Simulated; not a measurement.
All numbers below come from DFT PBE, scalar-relativistic, plane waves, PAW. Settings: cutoff 420 eV, Γ-centred meshes spaced at most about 0.3 Å⁻¹, and about 0.25 Å⁻¹ or finer for metals (2π included), Gaussian smearing. No spin polarisation.

All energies are static (0 K, no zero-point motion).

Two relaxed structures of BaGa2S2:

A.

```
Ba Ga S
1.0
     4.49969   -3.72509    0.00000
     4.49969    3.72509    0.00000
    -2.26750    0.00000    4.08720
Ba Ga S
1 2 2
Direct
  0.94332 0.94332 0.58985
  0.56678 0.56678 0.83367
  0.44496 0.44496 0.21929
  0.01494 0.53221 0.92618
  0.53221 0.01494 0.92618
```

B.

```
Ba Ga S
1.0
     2.48846   -3.88998    0.00000
     2.48846    3.88998    0.00000
     0.00000    0.00000    7.43816
Ba Ga S
1 2 2
Direct
  0.00000 0.00000 0.50000
  0.29873 0.70127 0.00000
  0.70127 0.29873 0.00000
  0.50000 0.50000 0.74338
  0.50000 0.50000 0.25662
```

**Question.** Which form is favoured at zero pressure, and by what margin per atom?

**Answer.** A is lower, by 108 meV/atom. A has space group Cm (No. 8), 27.4 Å³/atom and a gap of 0.44 eV on its mesh; B has space group Cmmm (No. 65), 28.8 Å³/atom and no gap. Counting S atoms around Ba and Ga (those within 1.25 times the shortest such distance or 1.15 times the sum of covalent radii), A has Ba 6, Ga 2 and B has Ba 4, Ga 2. The denser one is the lower, and pressure would at first widen the difference. In A, Ba is surrounded by 6 S at 3.22–3.25 Å, 1 Ga at 3.51 Å and 7 Ga at 3.90–4.11 Å; Ga on its first site has 2 S at 2.47 Å, 2 Ga at 2.52–2.53 Å, 2 S at 3.46 Å, 1 Ba at 3.51 Å and 3 Ba at 3.90–4.07 Å; S is surrounded by 2 Ga at 2.43–2.47 Å and 3 Ba at 3.22–3.25 Å; 1 more site not described. In B, around Ba lie 4 S at 3.08 Å; around Ga lie 2 S at 2.47 Å, 2 Ga at 2.60 Å and 1 Ga at 3.13 Å; S has 2 Ga at 2.47 Å and 2 Ba at 3.08 Å. Origin: A, invented, then shaken at random and relaxed again; B, invented.

Kohn–Sham gaps at this level usually fall short of measured ones. A magnetic state wasn't ruled out in cells without spin, among them Cmmm. Cells relaxed within their symmetry can be saddle points.
